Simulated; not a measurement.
## Strength of the C–H bond: C4H7 → C4H6 + H

Species: C4H7 (cyclobutyl radical) `[CH]1CCC1`, doublet; C4H6 (cyclobutene) `C1=CCC1`, singlet; H atom, doublet. 

Shapes, held fixed at every level: PBE0-D4/def2-TZVP. Programs: an electronic-structure code. The zero-point and thermal change to 298 K, harmonic and unscaled (PBE0-D4/def2-TZVP), is -19.2 kJ/mol.

```
               level                    kind  ΔH(298 K) (kJ/mol)  less CCSD(T)/CBS estimate core time (sum over the molecules)
r2SCAN-D4/def2-TZVPP                meta-GGA              +177.3                      +24.5                               27 s
  PBE0-D4/def2-TZVPP           global hybrid              +167.7                      +14.9                               17 s
  wB97M-V/def2-TZVPP  range-separated hybrid              +158.5                       +5.7                               56 s
        MP2/def2-SVP     perturbation theory              +132.1                      -20.7                                  –
      MP2/def2-TZVPP     perturbation theory              +133.5                      -19.3                                  –
  CCSD(T)/def2-TZVPP   coupled cluster or CI              +153.2                       +0.4                             35 min
CCSD(T)/CBS estimate   coupled cluster or CI              +152.8                        0.0                             37 min
```

The highest level, CCSD(T)/CBS estimate, gives ΔH(298 K) = +152.8 kJ/mol; the levels span +132.1 to +177.3. A fragment pairs its electrons up again, so this isn't a typical strength of such a bond. The column of differences is taken from that level and isn't an error. No measured value is set beside it here. Open shells run unrestricted unless RO is named. The CBS estimate extrapolates MP2 from def2-TZVPP and def2-QZVPP and adds CCSD(T) − MP2 in the triple-zeta set, cores frozen. Core time is wall time times threads, on shared x86 and Arm servers, and rough.

Timing: 16 of the runs behind this (inputs of 10 to 11 atoms) needed 2.5 s to 2.4 min of wall time each (median 6.8 s), on 2 to 4 threads of Arm Neoverse V1 or Intel Xeon Platinum 8488C (where recorded). Among them: PBE0-D4/def2-TZVPP single point (3 runs), 2.5 to 3.5 s each; CCSD(T)/def2-SVP single point (3 runs), 2.9 to 8.5 s each; wB97M-V/def2-TZVPP single point (3 runs), 7 to 12 s each; PBE0-D4/def2-TZVP vibrational analysis (2 runs), 1.9 to 2.1 min each. Each time covers all that its run computed. Some hosts were shared with other jobs. The program was a development build.
